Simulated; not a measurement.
Suppose HfZrSe₃ takes space group R-3 (No. 148), with Zr on 6c; Hf on 6c; Se on 18f. The guess for HfZrSe₃ was proposed by analogy with related compounds.

Computed with an electronic-structure code, DFT PBE, scalar-relativistic, plane waves, PAW. Cutoff 420 eV, Γ-centred mesh, Gaussian smearing, no spin polarisation.

The zero of energy is the elements' standard structures at the same level; no fitted shifts are applied.

Question: Give the relaxed lattice parameters and positions.

Answer:

Space group R-3:H (No. 148). a = 6.643 Å, b = 6.643 Å, c = 18.872 Å, α = 90.00°, β = 90.00°, γ = 120.00°
| atom | site | symmetry | x | y | z |
| --- | --- | --- | --- | --- | --- |
| Zr | 6c | 3. | 0.3333 | 0.6667 | 0.0005 |
| Hf | 6c | 3. | 0.0000 | 0.0000 | 0.1682 |
| Se | 18f | 1 | 0.6705 | 0.0023 | 0.0845 |

Around Zr lie 6 Se at 2.73–2.74 Å and 1 Hf at 3.13 Å; Hf is surrounded by 6 Se at 2.69–2.71 Å and 1 Zr at 3.13 Å; Se has 2 Hf at 2.69–2.71 Å and 2 Zr at 2.73–2.74 Å. Another local minimum with the same sites may exist.

Question: Where does its energy lie, and is it a metal?

Answer: The formation energy is −1.23 eV/atom. The gap on the 6×6×6 mesh of the 10-atom cell is 0 eV (a metal).

The last run used Gaussian smearing of 0.10 eV. These runs have no spin–orbit coupling, which can matter for Hf. The reference form of Se is held partly by dispersion forces, which this level lacks. Symmetry constrained the relaxation, so the result can be a saddle point. Another cell of the same search, in R-3, lies 74 meV/atom lower, so this cell isn't the stable form at this level.

Wall-clock times with 10 atoms in the input, where recorded: PBE single point, 49 s; PBE cell relaxation (3 runs), 55 s to 7.7 min each. They ran on one thread of Intel Xeon Platinum 8259CL (Skylake/Cascade Lake). Launch command: `dft run input.yaml --threads 1 --pin off --max-ram 2560MiB --backend cpu --events-out ev --progress --plain --runs-dir out`. The times give a sense of scale, and aren't a controlled comparison. The hosts were shared, so the times are rough. The program was a development build.
